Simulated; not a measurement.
Theory: DFT PBE, scalar-relativistic, plane waves, PAW. Settings: cutoff 420 eV, Γ-centred meshes spaced at most about 0.3 Å⁻¹, and about 0.25 Å⁻¹ or finer for metals (2π included), Gaussian smearing. Collinear spin in cells that started with moments and kept them past the coarse steps, no spin elsewhere.

Each of these unrelaxed guesses is relaxed in cell and atoms within its symmetry. A guess keeps its type if space group and coordination stay and the shape of the cell changes little (axis ratios within about 15 %, angles within 6°); the volume may change.

1. TaGe4

```
CELL_PARAMETERS angstrom
3.66045 0.00000 0.00000
-1.83022 3.17004 0.00000
0.00000 0.00000 8.33988
ATOMIC_POSITIONS crystal
Ta 0.00000 0.00000 0.50000
Ge 0.00000 0.00000 0.77917
Ge 0.00000 0.00000 0.22083
Ge 0.33333 0.66667 0.94388
Ge 0.66667 0.33333 0.05612
```

2. InGa2P3

```
CELL_PARAMETERS angstrom
-1.93370 1.93370 8.20401
1.93370 -1.93370 8.20401
1.93370 1.93370 -8.20401
ATOMIC_POSITIONS crystal
In 0.00000 0.00000 0.00000
Ga 0.66667 0.66667 0.00000
Ga 0.33333 0.33333 0.00000
P 0.16667 0.16667 0.00000
P 0.83333 0.83333 0.00000
P 0.50000 0.50000 0.00000
```

3. K2WF (collinear spin from parallel moments)

```
CELL_PARAMETERS angstrom
4.15734 0.00000 0.00000
0.00000 4.15734 0.00000
0.00000 0.00000 5.89844
ATOMIC_POSITIONS crystal
K 0.00000 0.00000 0.00000
K 0.50000 0.50000 0.50000
W 0.50000 0.50000 0.00000
F 0.00000 0.00000 0.50000
```

4. RuC4

```
CELL_PARAMETERS angstrom
2.74929 0.00000 0.00000
-1.37465 2.38096 0.00000
0.00000 0.00000 8.84030
ATOMIC_POSITIONS crystal
Ru 0.00000 0.00000 0.00000
C 0.33333 0.66667 0.86586
C 0.33333 0.66667 0.37680
C 0.66667 0.33333 0.13414
C 0.66667 0.33333 0.62320
```

5. Sc2SnS

```
CELL_PARAMETERS angstrom
4.92866 0.00000 0.00000
0.00000 4.92866 0.00000
0.00000 0.00000 4.17871
ATOMIC_POSITIONS crystal
Sc 0.00000 0.50000 0.94644
Sc 0.50000 0.00000 0.94644
Sn 0.00000 0.00000 0.26727
S 0.50000 0.50000 0.38532
```

Q: Which keep their type?

A: Guesses 2 and 3 keep their type.

```tsv
guess	kept	start group	end group	V start (Å³/atom)	V end	b/a and c/a, end over start	nearest neighbours start	nearest neighbours end
1	no	P-3m1	P-3m1	19.4	19.5	1.00, 1.88	Ge 4/6, Ta 2	Ge 10/12, Ta 8
2	yes	I4/mmm	I4/mmm	20.5	18.6	1.00, 0.99	Ga 6, In 6, P 6	Ga 6, In 6, P 6
3	yes	P4/mmm	P4/mmm	25.5	37.6	1.00, 1.02	F 6, K 6, W 6	F 6, K 6, W 6
4	no	P-3m1	P-3m1	11.6	7.9	1.00, 0.71	C 3/12, Ru 6	C 1/4, Ru 6
5	no	P4mm	P4/mmm	25.4	23.2	-	S 12, Sc 4, Sn 4	S 4, Sc 2, Sn 8
```

Neighbours count within 15 % of an atom's shortest distance; end groups are read at 0.02 Å (0.05 Å in metals).

These runs have no spin–orbit coupling, which can matter for Ta and W. Another magnetic order may lie lower. Cells relaxed within their symmetry can be saddle points.

In counts of neighbours, a slash parts the counts of unlike sites.

Cost: 5 of the runs behind this (PBE cell relaxation; inputs of 4 to 6 atoms) took 74 s to 8.3 min of wall time each (median 2.6 min), on one thread of various AMD EPYC, Arm Neoverse and Intel Xeon processors. Launch command: `dft run input.yaml --threads 1 --pin off --max-ram 2560MiB --backend cpu --events-out ev --progress --plain --runs-dir out`. The hosts were shared, and the program was a development build.
